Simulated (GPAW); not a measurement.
# Settings that the conductance of H2 in line between two K chains needs

Wanted: a convergence study of zero-bias transport through H2 in line between two K chains, with run times.

Calculated with GPAW 26.7.0; GPAW LCAO, PAW setups; Landauer transmission from Green's functions with principal layers (ASE), zero bias.

## (1) Starting point

The cell holds 12 atoms: 10 K and 2 H. Cell: a = 9.000 Å, b = 9.000 Å, c = 42.122 Å, α = 90.0°, β = 90.0°, γ = 90.0°. Regions: left lead, 5 atoms (5 K); channel, 2 atoms (2 H); right lead, 5 atoms (5 K). Vacuum lies along a and b. The structure is stacked along c, and the current runs across the ab planes.

## (2) Base settings

All settings start at ordinary values; they are then varied in turn, with meshes following the cell where its length changes.

Contents of run.py:

```python
import json
import numpy as np
from ase import Atoms
from ase.transport.calculators import TransportCalculator
from gpaw import GPAW, FermiDirac
from gpaw.lcao.tools import get_lcao_hamiltonian
from scipy.linalg import eigh

# The junction with lead layers at both ends, along the third cell vector
device = Atoms(
    ['K', 'K', 'K', 'K', 'K', 'H', 'H', 'K', 'K', 'K', 'K', 'K'],
    positions=[
        [4.50000, 4.50000, 2.05000],
        [4.50000, 4.50000, 6.15000],
        [4.50000, 4.50000, 10.25000],
        [4.50000, 4.50000, 14.35000],
        [4.50000, 4.50000, 18.45000],
        [4.50000, 4.50000, 20.63580],
        [4.50000, 4.50000, 21.48580],
        [4.50000, 4.50000, 23.67160],
        [4.50000, 4.50000, 27.77160],
        [4.50000, 4.50000, 31.87160],
        [4.50000, 4.50000, 35.97160],
        [4.50000, 4.50000, 40.07160]],
    cell=[[9.0, 0.0, 0.0], [0.0, 9.0, 0.0], [0.0, 0.0, 42.1216]],
    pbc=True)

# One principal layer of the lead: the first 3 atoms of the device
lead = Atoms(
    ['K', 'K', 'K'],
    positions=[
        [4.50000, 4.50000, 2.05000],
        [4.50000, 4.50000, 6.15000],
        [4.50000, 4.50000, 10.25000]],
    cell=[[9.0, 0.0, 0.0], [0.0, 9.0, 0.0], [0.0, 0.0, 12.3]],
    pbc=True)

settings = dict(mode='lcao', basis='szp(dzp)', xc='LDA', h=0.2,
                occupations=FermiDirac(0.1), maxiter=250,
                mixer=dict(beta=0.1, nmaxold=8, weight=100.0),
                convergence=dict(density=0.0001))
energies = np.arange(-2, 2 + 1e-9, 0.05)
eta = 0.0001
n1, n2 = 1, 1
# k and -k transmit alike, so half of the mesh across the current serves
mesh = [(i, j) for i in range(n1) for j in range(n2) if (i, j) <= (-i % n1, -j % n2)]
weights = np.array([1 if (i, j) == (-i % n1, -j % n2) else 2 for i, j in mesh]) / (n1 * n2)

# [... helper functions left out ...]
fermi_lead = ground_state(lead, (1, 1, 9), 'lead.txt')
fermi_device = ground_state(device, (1, 1, 2), 'device.txt')
# [... loop over the mesh left out, but for ...]
        # Shift the lead onto the potential of the device's first layer
        shift = ((H[:, 0, 0] - H0[:, 0, 0]) / S0[0, 0]).real.mean()
# [...]
kT = 8.617333e-5 * 500
bias = [0.1, 0.2, 0.5, 1.0, 1.5, 2.0]
# [... integrals and printing left out ...]
```

Launch:

```console
$ OMP_NUM_THREADS=1 OPENBLAS_NUM_THREADS=2 python run.py
```

The log of the run:

```text
basis functions: device 118, principal layer 33
Fermi level: lead -1.8850 eV, device -1.8164 eV; lead shifted by 0.0030 eV
largest coupling past the next layer 3.39e-07 eV, largest misfit of the first layer 0.017 eV
  E-E_F (eV)   T (one spin)  [channel counts left out]
    -2.000    8.3878e-12
    -1.950    8.1356e-12
    -1.900    7.8850e-12
    -1.850    7.6360e-12
    -1.800    7.3887e-12
    -1.750    7.1432e-12
    -1.700    6.8996e-12
    -1.650    6.6580e-12
    -1.600    6.4185e-12
    -1.550    6.1812e-12
    -1.500    5.9462e-12
    -1.450    5.7138e-12
    -1.400    5.4840e-12
    -1.350    5.2570e-12
    -1.300    5.0331e-12
    -1.250    4.8125e-12
[...]
1.650    1.0769e-05
     1.700    1.5012e+00
     1.750    1.8152e+00
     1.800    1.9431e+00
     1.850    1.9861e+00
     1.900    1.9909e+00
     1.950    1.9786e+00
     2.000    1.9611e+00
conductance at 500 K: 0.43761 G0 a cell; thermopower 13.02 uV/K
current from the zero-bias T(E) at 0.1 V: 3.3845 uA
current from the zero-bias T(E) at 0.2 V: 6.7333 uA
current from the zero-bias T(E) at 0.5 V: 16.277 uA
current from the zero-bias T(E) at 1.0 V: 29.921 uA
current from the zero-bias T(E) at 1.5 V: 37.332 uA
current from the zero-bias T(E) at 2.0 V: 41.273 uA
```

The job ended after 2.5 min (2 threads of Intel Xeon Platinum 8259CL at 2.50GHz (Skylake/Cascade Lake), shared host; peak memory 1.4 GiB).

This step gave:

| Property | Result |
| --- | --- |
| conductance | 0.4376 G₀ |
| thermopower | 13.02 μV/K |
| largest coupling past the next principal layer | 3.39e-7 eV |
| largest misfit of the first principal layer | 0.01747 eV |
| shift that aligns the lead | 0.002956 eV |
| basis functions of the junction | 118 |
| basis functions of a principal layer | 33 |
| transmission at the Fermi level (one spin) | 0.4441 |

One spin. Table of transmission, zone mean by energy, zero at the Fermi level:

energy (eV), transmission, zone mean and a bar:
```
   -2.000       0.00 
   -1.800       0.00 
   -1.600       0.00 
   -1.400       0.00 
   -1.200       0.00 
   -1.000       0.00 
   -0.800       0.00 
   -0.600       0.30 #####
   -0.400       0.44 #######
   -0.200       0.49 #######
   -0.150       0.49 ########
    0.000       0.44 #######
    0.200       0.32 #####
    0.400       0.25 ####
    0.600       0.22 ###
    0.800       0.21 ###
    1.000       0.19 ###
    1.200       0.19 ###
    1.400       0.19 ###
    1.600       0.07 #
    1.800       1.94 ##############################
    2.000       1.96 ##############################
```

Not self-consistent under bias; the bias window is split evenly. The current through one cell, from the zero-bias transmission by bias:

```tsv
bias (V)	current through one cell, from the zero-bias transmission (μA)
0.100	3.38
0.200	6.73
0.500	16.3
1.000	29.9
1.500	37.3
2.000	41.3
```

Couplings past the next layer reach 3.4e-7 eV, small enough to drop; the matrix elements of the cell's first layer differ from the bulk lead's by up to 0.017 eV. That layer keeps its own values in the calculation, and only beyond it is the lead taken as perfect. The Fermi levels of lead and junction count from different zeros of potential, one for each periodic cell; with both set to zero, the small remaining shift is what aligns them. By hand: G = 0.4376 × 77.48 μS = 33.9 μS, a resistance of 29.5 kΩ; at 0.1 V a linear junction would pass 3.39 μA, and the integral over the bias window gives 3.38 μA. Mott's formula, S = -(π²/3)(k_B²T/e) d ln T/dE, has the prefactor 12.2 μV/K·eV at 500 K; T = 0.4689 at -0.05 eV and 0.4141 at 0.05 eV give a slope of -1.24 per eV and S = 15.2 μV/K, beside 13.0 μV/K from the thermal integral, which interpolates the same grid.

## (3) K-points along the lead: lead_nz = 2

The lead's own mesh along the current sets its density and potential; where the lead is aligned to the junction's end layer, a rigid shift drops out.

Edit run.py of step 2 so:

```diff
@@ -49,3 +49,3 @@
 # [... helper functions left out ...]
-fermi_lead = ground_state(lead, (1, 1, 9), 'lead.txt')
+fermi_lead = ground_state(lead, (1, 1, 2), 'lead.txt')
 fermi_device = ground_state(device, (1, 1, 2), 'device.txt')
```

The log of the run:

```text
basis functions: device 118, principal layer 33
Fermi level: lead -1.8314 eV, device -1.8164 eV; lead shifted by 0.0505 eV
largest coupling past the next layer 3.39e-07 eV, largest misfit of the first layer 0.017 eV
  E-E_F (eV)   T (one spin)  channels
    -2.000    7.6634e-12    0.0000
    -1.950    7.4294e-12    0.0000
    -1.900    7.1969e-12    0.0000
    -1.850    6.9661e-12    0.0000
    -1.800    6.7370e-12    0.0000
    -1.750    6.5096e-12    0.0000
    -1.700    6.2842e-12    0.0000
    -1.650    6.0608e-12    0.0000
    -1.600    5.8394e-12    0.0000
    -1.550    5.6202e-12    0.0000
    -1.500    5.4033e-12    0.0000
    -1.450    5.1889e-12    0.0000
    -1.400    4.9769e-12    0.0000
    -1.350    4.7677e-12    0.0000
    -1.300    4.5614e-12    0.0000
    -1.250    4.3581e-12    0.0000
[...]
1.650    4.2168e-03    2.0000
     1.700    1.4765e+00    2.0000
     1.750    1.8379e+00    2.0000
     1.800    1.9468e+00    2.0000
     1.850    1.9843e+00    2.0000
     1.900    1.9917e+00    2.0000
     1.950    1.9799e+00    2.0000
     2.000    1.9600e+00    3.0000
conductance at 500 K: 0.43687 G0 a cell; thermopower 12.9 uV/K
current from the zero-bias T(E) at 0.1 V: 3.3791 uA
current from the zero-bias T(E) at 0.2 V: 6.7242 uA
current from the zero-bias T(E) at 0.5 V: 16.275 uA
current from the zero-bias T(E) at 1.0 V: 29.921 uA
current from the zero-bias T(E) at 1.5 V: 37.326 uA
current from the zero-bias T(E) at 2.0 V: 41.275 uA
```

Elapsed: 95 s, on 2 threads; peak memory 1.4 GiB.

This step gave:

| Property | Result |
| --- | --- |
| conductance | 0.4369 G₀ |
| thermopower | 12.90 μV/K |
| shift that aligns the lead | 0.05055 eV |
| transmission at the Fermi level (one spin) | 0.4430 |
| open channels of the lead at the Fermi level (one spin) | 1 |

One spin. Transmission, zone mean against energy, zero at the Fermi level:

energy (eV), transmission, zone mean and a bar:
```
    -2.00       0.00 
    -1.90       0.00 
    -1.80       0.00 
    -1.70       0.00 
    -1.55       0.00 
    -1.45       0.00 
    -1.35       0.00 
    -1.25       0.00 
    -1.15       0.00 
    -1.05       0.00 
    -0.90       0.00 
    -0.80       0.00 
    -0.70       0.00 
    -0.60       0.29 ####
    -0.50       0.42 ######
    -0.40       0.44 #######
    -0.25       0.48 #######
    -0.15       0.49 #######
    -0.05       0.47 #######
     0.00       0.44 #######
     0.05       0.41 ######
     0.15       0.35 #####
     0.25       0.30 #####
     0.40       0.25 ####
     0.50       0.23 ####
     0.60       0.22 ###
     0.70       0.21 ###
     0.80       0.21 ###
     0.90       0.20 ###
     1.05       0.19 ###
     1.15       0.19 ###
     1.25       0.18 ###
     1.35       0.19 ###
     1.45       0.20 ###
     1.55       0.20 ###
     1.70       1.48 ######################
     1.80       1.95 #############################
     1.90       1.99 ##############################
     2.00       1.96 ##############################
```

Crossings of the lead's bands, unfolded to its shortest repeat. Open channels, zone mean against energy, zero at the Fermi level:

```tsv
energy (eV)	open channels, zone mean
-0.800	0
-0.600	1
-0.400	1
-0.200	1
0.000	1
0.200	1
0.400	1
0.600	1
0.800	1
1.000	1
1.200	1
1.400	1
1.600	1
1.800	2
2.000	3
```

Not self-consistent under bias; the bias window is split evenly. The current through one cell, from the zero-bias transmission by bias:

```tsv
bias (V)	current through one cell, from the zero-bias transmission (μA)
0.100	3.38
0.200	6.72
0.500	16.3
1.000	29.9
1.500	37.3
2.000	41.3
```

The conductance equals that of the base run to 0.2 %.

## (4) K-points along the lead: lead_nz = 4

Edit run.py of step 3 so:

```diff
@@ -49,3 +49,3 @@
 # [... helper functions left out ...]
-fermi_lead = ground_state(lead, (1, 1, 2), 'lead.txt')
+fermi_lead = ground_state(lead, (1, 1, 4), 'lead.txt')
 fermi_device = ground_state(device, (1, 1, 2), 'device.txt')
```

The log of the run:

```text
basis functions: device 118, principal layer 33
Fermi level: lead -1.8898 eV, device -1.8164 eV; lead shifted by -0.0021 eV
largest coupling past the next layer 3.39e-07 eV, largest misfit of the first layer 0.017 eV
  E-E_F (eV)   T (one spin)  [channel counts left out]
    -2.000    8.3223e-12
    -1.950    8.0718e-12
    -1.900    7.8228e-12
    -1.850    7.5754e-12
    -1.800    7.3297e-12
    -1.750    7.0858e-12
    -1.700    6.8439e-12
    -1.650    6.6039e-12
    -1.600    6.3660e-12
    -1.550    6.1303e-12
    -1.500    5.8970e-12
    -1.450    5.6662e-12
    -1.400    5.4380e-12
    -1.350    5.2126e-12
    -1.300    4.9902e-12
    -1.250    4.7712e-12
[...]
1.650    1.1561e-05
     1.700    1.4994e+00
     1.750    1.8169e+00
     1.800    1.9434e+00
     1.850    1.9860e+00
     1.900    1.9910e+00
     1.950    1.9787e+00
     2.000    1.9610e+00
conductance at 500 K: 0.43755 G0 a cell; thermopower 13.01 uV/K
current from the zero-bias T(E) at 0.1 V: 3.3841 uA
current from the zero-bias T(E) at 0.2 V: 6.7326 uA
current from the zero-bias T(E) at 0.5 V: 16.277 uA
current from the zero-bias T(E) at 1.0 V: 29.921 uA
current from the zero-bias T(E) at 1.5 V: 37.332 uA
current from the zero-bias T(E) at 2.0 V: 41.273 uA
```

Elapsed: 2.2 min, on 2 threads; peak memory 1.4 GiB.

This step gave:

- conductance: 0.4375 G₀
- thermopower: 13.01 μV/K
- shift that aligns the lead: -0.002108 eV
- transmission at the Fermi level (one spin): 0.4440

One spin. Table of transmission, zone mean by energy, zero at the Fermi level:

```tsv
energy (eV)	transmission, zone mean
-2.000	8.3e-12
-1.800	7.3e-12
-1.600	6.4e-12
-1.400	5.4e-12
-1.200	4.6e-12
-1.000	3.7e-12
-0.800	3.0e-12
-0.600	0.303
-0.400	0.443
-0.200	0.489
-0.150	0.492
0.000	0.444
0.200	0.324
0.400	0.253
0.600	0.223
0.800	0.207
1.000	0.193
1.200	0.185
1.400	0.192
1.600	0.0641
1.800	1.94
2.000	1.96
```

Not self-consistent under bias; the bias window is split evenly. Table of current through one cell, from the zero-bias transmission by bias:

```tsv
bias (V)	current through one cell, from the zero-bias transmission (μA)
0.100	3.38
0.200	6.73
0.500	16.3
1.000	29.9
1.500	37.3
2.000	41.3
```

The conductance equals that of the base run to 0.2 %.

## (5) K-points along the lead: lead_nz = 8

Edit run.py of step 4 so:

```diff
@@ -49,3 +49,3 @@
 # [... helper functions left out ...]
-fermi_lead = ground_state(lead, (1, 1, 4), 'lead.txt')
+fermi_lead = ground_state(lead, (1, 1, 8), 'lead.txt')
 fermi_device = ground_state(device, (1, 1, 2), 'device.txt')
```

The log of the run:

```text
basis functions: device 118, principal layer 33
Fermi level: lead -1.8851 eV, device -1.8164 eV; lead shifted by 0.0028 eV
largest coupling past the next layer 3.39e-07 eV, largest misfit of the first layer 0.017 eV
  E-E_F (eV)   T (one spin)  [channel counts left out]
    -2.000    8.3875e-12
    -1.950    8.1354e-12
    -1.900    7.8848e-12
[...]
1.950    1.9786e+00
     2.000    1.9611e+00
conductance at 500 K: 0.43761 G0 a cell; thermopower 13.02 uV/K
current from the zero-bias T(E) at 0.1 V: 3.3845 uA
current from the zero-bias T(E) at 0.2 V: 6.7333 uA
current from the zero-bias T(E) at 0.5 V: 16.277 uA
current from the zero-bias T(E) at 1.0 V: 29.921 uA
current from the zero-bias T(E) at 1.5 V: 37.332 uA
current from the zero-bias T(E) at 2.0 V: 41.273 uA
```

Run time: 2.5 min. Hardware: 2 threads; peak memory 1.4 GiB.

One spin. Table of transmission, zone mean by energy, zero at the Fermi level:

energy (eV), transmission, zone mean and a bar:
```
    -2.00       0.00 
    -1.85       0.00 
    -1.70       0.00 
    -1.60       0.00 
    -1.45       0.00 
    -1.30       0.00 
    -1.15       0.00 
    -1.05       0.00 
    -0.90       0.00 
    -0.75       0.00 
    -0.60       0.30 #####
    -0.50       0.42 ######
    -0.35       0.45 #######
    -0.20       0.49 #######
    -0.15       0.49 #######
    -0.05       0.47 #######
     0.00       0.44 #######
     0.05       0.41 ######
     0.20       0.32 #####
     0.35       0.27 ####
     0.50       0.24 ####
     0.60       0.22 ###
     0.75       0.21 ###
     0.90       0.20 ###
     1.05       0.19 ###
     1.15       0.19 ###
     1.30       0.19 ###
     1.45       0.20 ###
     1.60       0.07 #
     1.70       1.50 #######################
     1.85       1.99 ##############################
     2.00       1.96 ##############################
```

The conductance equals that of the base run to 0.2 %.

## (6) Varying the k-points along the lead: lead_nz = 30

Edit run.py of step 5 so:

```diff
@@ -49,3 +49,3 @@
 # [... helper functions left out ...]
-fermi_lead = ground_state(lead, (1, 1, 8), 'lead.txt')
+fermi_lead = ground_state(lead, (1, 1, 30), 'lead.txt')
 fermi_device = ground_state(device, (1, 1, 2), 'device.txt')
```

The log of the run:

```text
basis functions: device 118, principal layer 33
Fermi level: lead -1.8850 eV, device -1.8164 eV; lead shifted by 0.0030 eV
largest coupling past the next layer 3.39e-07 eV, largest misfit of the first layer 0.017 eV
  E-E_F (eV)   T (one spin)  [channel counts left out]
    -2.000    8.3879e-12
    -1.950    8.1358e-12
    -1.900    7.8852e-12
[...]
1.950    1.9786e+00
     2.000    1.9611e+00
conductance at 500 K: 0.43761 G0 a cell; thermopower 13.02 uV/K
current from the zero-bias T(E) at 0.1 V: 3.3845 uA
current from the zero-bias T(E) at 0.2 V: 6.7333 uA
current from the zero-bias T(E) at 0.5 V: 16.277 uA
current from the zero-bias T(E) at 1.0 V: 29.921 uA
current from the zero-bias T(E) at 1.5 V: 37.332 uA
current from the zero-bias T(E) at 2.0 V: 41.273 uA
```

Run time: 3.1 min. Hardware: 2 threads; peak memory 1.4 GiB.

One spin. Transmission, zone mean against energy, zero at the Fermi level:

energy (eV), transmission, zone mean and a bar:
```
    -2.00       0.00 
    -1.85       0.00 
    -1.70       0.00 
    -1.60       0.00 
    -1.45       0.00 
    -1.30       0.00 
    -1.15       0.00 
    -1.05       0.00 
    -0.90       0.00 
    -0.75       0.00 
    -0.60       0.30 #####
    -0.50       0.42 ######
    -0.35       0.45 #######
    -0.20       0.49 #######
    -0.15       0.49 #######
    -0.05       0.47 #######
     0.00       0.44 #######
     0.05       0.41 ######
     0.20       0.32 #####
     0.35       0.27 ####
     0.50       0.24 ####
     0.60       0.22 ###
     0.75       0.21 ###
     0.90       0.20 ###
     1.05       0.19 ###
     1.15       0.19 ###
     1.30       0.19 ###
     1.45       0.20 ###
     1.60       0.07 #
     1.70       1.50 #######################
     1.85       1.99 ##############################
     2.00       1.96 ##############################
```

The conductance equals that of the base run to 0.2 %.

## (7) Convergence in the k-points along the lead

The runs and the base run on one axis.

This step: convergence of the conductance (GPAW 26.7.0).

The conductance stays at 0.437 G₀ for k-points along the lead from 2 to 30.

(Continued in part 2 of 3.)

[Logs are printed without paths, hosts, clocks, repeated set-up lines and the standing remarks that a program may print on its own settings, such as how far it seeks lower states.]

[Hosts, paths, dates, database ids (printed as entryN), source tags and the programs' standing remarks are cut or masked in the printed files.]
